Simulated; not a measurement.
The calculation used an electronic-structure code, DFT PBE, scalar-relativistic, plane waves, PAW. All cells share a 420 eV cutoff and Γ-centred k meshes spaced about 0.3 Å⁻¹ or finer (0.25 for metals, 2π included). These runs have no spin polarisation.

This relaxed Mo2Se2S cell comes from a structure search over trial cells.

```
Mo Se S
1.0
     6.44703    0.00000    0.01579
     0.00000    3.29322    0.00000
    -2.33831    0.00000    8.66847
Mo Se S
4 4 2
Direct
  0.11212 0.75000 0.62479
  0.88788 0.25000 0.37521
  0.32495 0.75000 0.01190
  0.67505 0.25000 0.98810
  0.27966 0.25000 0.48140
  0.72034 0.75000 0.51860
  0.02519 0.25000 0.84242
  0.97481 0.75000 0.15758
  0.49222 0.75000 0.80861
  0.50778 0.25000 0.19139
```

Wave vectors count in units of this cell's reciprocal vectors.

Task: Is it a true minimum?

Result: No. The phonons on a 1×2×1 q mesh of the computed 10-atom cell go imaginary, to 114i cm⁻¹ at q = (0.00, -0.50, 0.00). (Phonon run: 6×10×4 k mesh, Gaussian smearing of 0.10 eV.) With atoms moved at random and symmetry off, it falls by 9 meV/atom into P1 (No. 1). Conventional cell: a = 6.466 Å, b = 6.619 Å, c = 8.991 Å, α = 90.1°, β = 105.2°, γ = 90.3°. Mo on its first site is surrounded by 4 Se at 2.46–2.63 Å, 1 S at 2.53 Å, 1 Se at 2.79 Å and 3 Mo at 2.92–3.04 Å; around Mo on its second site lie 5 Se at 2.47–2.77 Å, 1 S at 2.63 Å, 3 Mo at 2.81–3.04 Å and 1 Mo at 3.25 Å; Se on its first site has 3 Mo at 2.47–2.49 Å; S on its first site is surrounded by 3 Mo at 2.34–2.37 Å and 1 Mo at 2.53 Å; 16 more sites not described.

```cif
data_structure
_symmetry_space_group_name_H-M 'P1'
_symmetry_Int_Tables_number 1
_cell_length_a 6.4655
_cell_length_b 6.6195
_cell_length_c 8.9909
_cell_angle_alpha 90.126
_cell_angle_beta 105.228
_cell_angle_gamma 90.290
_cell_volume 371.27
loop_
_atom_site_label
_atom_site_type_symbol
_atom_site_symmetry_multiplicity
_atom_site_Wyckoff_symbol
_atom_site_fract_x
_atom_site_fract_y
_atom_site_fract_z
_atom_site_occupancy
Mo1 Mo 1 a 0.89057 0.35481 0.37453 1
Mo2 Mo 1 a 0.87891 0.89633 0.36581 1
Mo3 Mo 1 a 0.11584 0.10052 0.63091 1
Mo4 Mo 1 a 0.10984 0.64725 0.62751 1
Mo5 Mo 1 a 0.68032 0.35289 0.98872 1
Mo6 Mo 1 a 0.67692 0.89519 0.99476 1
Mo7 Mo 1 a 0.31905 0.14839 0.00679 1
Mo8 Mo 1 a 0.32825 0.60367 0.01027 1
Se1 Se 1 a 0.72297 0.12221 0.52781 1
Se2 Se 1 a 0.72390 0.62743 0.50417 1
Se3 Se 1 a 0.27708 0.37515 0.49872 1
Se4 Se 1 a 0.27159 0.87437 0.46940 1
Se5 Se 1 a 0.98310 0.13227 0.15768 1
Se6 Se 1 a 0.96374 0.62310 0.15536 1
Se7 Se 1 a 0.02320 0.37759 0.83899 1
Se8 Se 1 a 0.03185 0.87176 0.84789 1
S1 S 1 a 0.51648 0.37029 0.19551 1
S2 S 1 a 0.48866 0.88093 0.18283 1
S3 S 1 a 0.48701 0.11885 0.80433 1
S4 S 1 a 0.51073 0.62700 0.81799 1
```

Phonons of metals hang on the k mesh and the smearing.

Wall times, where recorded: PBE cell relaxation (2 runs, 10 to 20 atoms), 2.3 to 4.5 min each on 1 to 4 threads; PBE phonon run, 11 min on 3 threads. They ran on AMD EPYC 9R45 (Zen 5). Launch command of the longest: `dft run input.yaml --threads 3 --pin off --max-ram 7680MiB --backend cpu --events-out ev --progress --plain --runs-dir out`. The times give a sense of scale, and aren't a controlled comparison. The hosts were shared, and the program was a development build.
